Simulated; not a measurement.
# RbH: the cell at several levels of theory

One table from this session's results is given with a row withheld; the runs are named, their logs left out.

The runs shown are made with an electronic-structure code. PAW datasets, plane waves, zero pressure. No spin polarisation. The prototype was imposed, so other structures may be more stable.

**The structure to begin with**

This is the cell as the run starts from it, not yet at rest; its lengths are not the crystal's.

It is cubic, Pm-3m (No. 221); conventional cell a = 3.113 Å, 15.08 Å³ an atom. Around Rb lie 8 H at 2.70 Å; around H lie 8 Rb at 2.70 Å.

Structure file:

```
Rb H
1.0
     3.11302    0.00000    0.00000
     0.00000    3.11302    0.00000
     0.00000    0.00000    3.11302
Rb H
1 1
Direct
  0.00000 0.00000 0.00000
  0.50000 0.50000 0.50000
```

The first run:

input.yaml reads:

```yaml
crystal:
  lattice:
    - [3.1130195352, 0.0, 0.0]
    - [0.0, 3.1130195352, 0.0]
    - [0.0, 0.0, 3.1130195352]
  atoms:
    - { symbol: Rb, position: [0.0, 0.0, 0.0] }
    - { symbol: H, position: [0.5, 0.5, 0.5] }
kpoints:
  mp_grid: { grid: [8, 8, 8] }
hamiltonian:
  xc: pbe
scf:
  occupations: { method: fermi_dirac, width: 0.02 }
relax:
  f_tol: 0.005
  cell: {}
```

Among the steps run: PBE: cell and atoms; Relaxation with r2SCAN; Relaxation with PBEsol; Relaxation with LDA; HSE06: cell and atoms.

One table of the session follows, with a row left open; its other results are not shown here.

It belongs to the step «The cells side by side». 

| level | a (Å) | volume (Å³/atom) |
| --- | --- | --- |
| PBE | 3.619 | 23.696 |
| r2SCAN | 3.568 | 22.719 |
| PBEsol | 3.523 | 21.860 |
| LDA | ? | ? |
| HSE06 | 3.594 | 23.221 |

**Question.** Estimate the row for LDA.

The run gave: a (Å): 3.428; volume (Å³/atom): 20.140. In the column «a (Å)» it is the lowest.

LDA gives the smallest cell and PBE the largest; they differ by 17.7 % in volume, a mean of 5.6 % in length. The meshes differ: PBE 8×8×8, r2SCAN 6×6×6, PBEsol 6×6×6, LDA 6×6×6, HSE06 4×4×4.

Wall times with 2 atoms in the input: PBEsol relaxation, 2.8 s; LDA relaxation, 3.1 s; PBE relaxation, 5.8 s; r2SCAN relaxation, 6.1 s; HSE06 relaxation, 22 s. They ran on 2 threads (processor not recorded). Each time covers all that its run computed. The program was a development build.
